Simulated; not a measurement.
## Relaxing CrSe in the zincblende type

First guess:

```yaml
crystal:
  lattice:
    - [0.00000, 2.77311, 2.77311]
    - [2.77311, 0.00000, 2.77311]
    - [2.77311, 2.77311, 0.00000]
  atoms:
    - { symbol: Cr, position: [0.00000, 0.00000, 0.00000] }
    - { symbol: Se, position: [0.25000, 0.25000, 0.25000] }
```

All numbers below come from DFT, PBE, PAW with the program's default frozen-core files, scalar-relativistic.

Cell and atoms relax within the symmetry of the start on a 10×10×10 k mesh with 0.08 eV Fermi–Dirac smearing, from parallel moments.

The start is built from a prototype, known or not as a phase of this compound; the cutoff is 420 eV.

The magnetic state is the one reached from parallel moments; other orders may lie lower.

Question: What is the pressure of the first guess?

Answer: 9.25 GPa.

Question: What does it relax to?

Answer: a = 5.808 Å, b = 5.808 Å, c = 5.808 Å, α = 90.00°, β = 90.00°, γ = 90.00° (conventional cell), 24.49 Å³ per atom:
```
CELL_PARAMETERS angstrom
0.00000 2.90390 2.90390
2.90390 0.00000 2.90390
2.90390 2.90390 0.00000
ATOMIC_POSITIONS crystal
Cr 0.00000 0.00000 0.00000
Se 0.25000 0.25000 0.25000
```

Question: How much energy does the relaxation release?

Answer: 91 meV/atom.

Question: What moment does the relaxed primitive cell (2 atoms) carry?

Answer: 4.00 μB.

Time and hardware: the run behind this (2 atoms in its input) needed 69 s of wall time on one thread of Arm Neoverse V1. Command: `dft run input.yaml --threads 1 --pin off --max-ram 3072MiB --backend cpu --events-out ev --progress --plain --runs-dir out`. The host was shared, and the program was a development build.
